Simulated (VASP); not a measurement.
# NaF: relaxation with set parts of the cell free, by free to move

NaF, P1 (no. 1), 8 atoms in the cell. PBE, constrained relaxation; PAW potentials Na_pv, F (PBE set).

| Free to move | Volume (Å³/atom) | Pressure in a fresh run at the final cell (GPa) | Pressure printed at the end of the relaxation (GPa) | Ionic steps, all stages | Electronic steps, all stages |
|---|---|---|---|---|---|
| atoms | 12.689 | 1.06 | 1.06 | 12 | 95 |
| atoms, shape and volume | 12.950 | 0.07 | 0.07 | 17 | 135 |
| atoms and shape at fixed volume | 12.689 | 1.05 | 1.05 | 12 | 95 |
| shape alone | 12.689 | 1.20 | 1.20 | 7 | 59 |
| shape and volume | 13.003 | 0.03 | 0.00 | 13 | 98 |
| volume alone | 13.003 | 0.02 | 0.00 | 7 | 67 |
| atoms and volume | 12.953 | 0.07 | 0.07 | 17 | 133 |
| atoms and the z components of the lattice | 12.847 | 0.47 | 0.47 | 16 | 117 |
| atoms and the x and y components of the lattice | 12.892 | 0.29 | 0.29 | 13 | 100 |
| atoms and the y and z components of the lattice | 12.893 | 0.29 | 0.29 | 15 | 116 |

Limits: the start was distorted on purpose (random strain, atoms moved at random), so the space group given is the start's and not the crystal's.

## Input of the first row

INCAR.step1:
```
SYSTEM = NaF
PREC     = Accurate       ! precision mode
ENCUT    = 550            ! plane-wave cutoff, eV
EDIFF    = 1E-6           ! SCF threshold, eV
ISMEAR   = 0              ! smearing method
SIGMA    = 0.05           ! smearing width, eV
LREAL    = .False.        ! projectors in reciprocal space
LASPH    = .True.         ! aspherical terms in the spheres
NELM     = 100            ! most SCF steps
ALGO     = Normal         ! electronic algorithm
LWAVE    = .False.        ! write WAVECAR
LCHARG   = .False.        ! write CHGCAR
IBRION   = 2              ! ionic algorithm
NSW      = 80             ! ionic steps
ISIF     = 2              ! what is computed and relaxed
EDIFFG   = -0.01          ! ionic threshold
POTIM    = 0.5            ! step
ISYM     = 0            
KPAR     = 8             
```

INCAR.step3, as INCAR.step1 but for:
```
- IBRION = 2
- NSW = 80
- EDIFFG = -0.01
- POTIM = 0.5
+ NSW = 0
```

KPOINTS:
```
k-points
0
Gamma
  4 4 4
```

POSCAR.step1:
```
NaF
1.0
    4.6560350000     -0.0111720000     -0.0047910000
   -0.0111720000      4.6820090000      0.0238380000
   -0.0047910000      0.0238380000      4.6569160000
Na F
4 4
Direct
    0.0064210000      0.0041340000      0.0008900000
   -0.0099910000      0.5049680000      0.5020440000
    0.4976360000      0.0017400000      0.5012300000
    0.5059090000      0.4962390000      0.0030430000
    0.4956500000     -0.0056660000     -0.0071990000
    0.5089420000      0.4963510000      0.4946890000
   -0.0048030000     -0.0066040000      0.4976820000
    0.0002370000      0.5088370000      0.0076220000
```

POSCAR.step3:
```
NaF
1.0
    4.6560350000     -0.0111720000     -0.0047910000
   -0.0111720000      4.6820090000      0.0238380000
   -0.0047910000      0.0238380000      4.6569160000
Na F
4 4
Direct
    0.0001445632      0.0000961489      0.9998813431
    0.9999153111      0.4999125932      0.5000615798
    0.4998036529      0.9997205125      0.4998973035
    0.5000658628      0.4998398601      0.9999891332
    0.4999217244      0.9999588235      0.9998886374
    0.5000415908      0.5000172240      0.5000705198
    0.9999327070      0.0001587753      0.5000319312
    0.0001755879      0.5002950626      0.0001805520
```

Commands (each step's output is kept before the next begins):
```
cat potpaw_PBE.64/Na_pv/POTCAR potpaw_PBE.64/F/POTCAR > POTCAR
cp INCAR.step1 INCAR
cp POSCAR.step1 POSCAR
mpirun -np 8 vasp_std > vasp.out
cp CONTCAR POSCAR
mpirun -np 8 vasp_std > vasp.out
cp CONTCAR POSCAR
cp INCAR.step3 INCAR
cp POSCAR.step3 POSCAR
mpirun -np 8 vasp_std > vasp.out
```

Changes of the last row against the first:
```
(steps 1 and 2)
- ISIF = 2
+ ISIF = 3
+ LATTICE_CONSTRAINTS = .FALSE. .TRUE. .TRUE.
```

VASP 6.6.1 took 175 s on 8 cores (Intel Xeon Platinum 8259CL @ 2.50GHz (Skylake/Cascade Lake)), a shared host.
